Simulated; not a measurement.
Computed with DFT PBE, scalar-relativistic, plane waves, PAW. Settings: cutoff 420 eV, Γ-centred meshes spaced at most about 0.3 Å⁻¹, and about 0.25 Å⁻¹ or finer for metals (2π included), Gaussian smearing. No spin polarisation in the final relaxations.

These are static total energies at zero pressure.

Two forms of AlPt were relaxed alike.

A.

Space group Pm-3m (No. 221). a = 3.090 Å, b = 3.090 Å, c = 3.090 Å, α = 90.00°, β = 90.00°, γ = 90.00°
| atom | site | symmetry | x | y | z |
| --- | --- | --- | --- | --- | --- |
| Al | 1b | m-3m | 0.5000 | 0.5000 | 0.5000 |
| Pt | 1a | m-3m | 0.0000 | 0.0000 | 0.0000 |

B.

Space group Fm-3m (No. 225). a = 5.137 Å, b = 5.137 Å, c = 5.137 Å, α = 90.00°, β = 90.00°, γ = 90.00°
| atom | site | symmetry | x | y | z |
| --- | --- | --- | --- | --- | --- |
| Al | 4b | m-3m | 0.5000 | 0.0000 | 0.0000 |
| Pt | 4a | m-3m | 0.0000 | 0.0000 | 0.0000 |

Task: Which would you expect to be lower, and how large is the difference?

Result: A is lower, by 0.32 eV/atom. A has the caesium chloride type, space group Pm-3m (No. 221), 14.8 Å³/atom and no gap on its mesh; B has the rock salt type, space group Fm-3m (No. 225), 16.9 Å³/atom and no gap. Counting all near atoms (those within 1.25 times the shortest distance at each site; a plus sign parts nearer from farther groups), A has Al 8+6, Pt 8+6 and B has Al 6, Pt 6. The denser one is the lower, and pressure would at first widen the difference. Both come from invented guesses.

These runs have no spin–orbit coupling, which can matter for Pt. Cells relaxed within their symmetry can be saddle points.

Time and hardware: of two of the runs behind this (PBE cell relaxation; inputs of 2 atoms), the shorter took 30 s of wall time and the longer 43 s, on one thread of Intel Xeon at 2.5 GHz (Skylake/Cascade Lake). Launch command: `dft run input.yaml --threads 1 --pin off --max-ram 2560MiB --backend cpu --events-out ev --progress --plain --runs-dir out`. The hosts were shared, and the program was a development build.
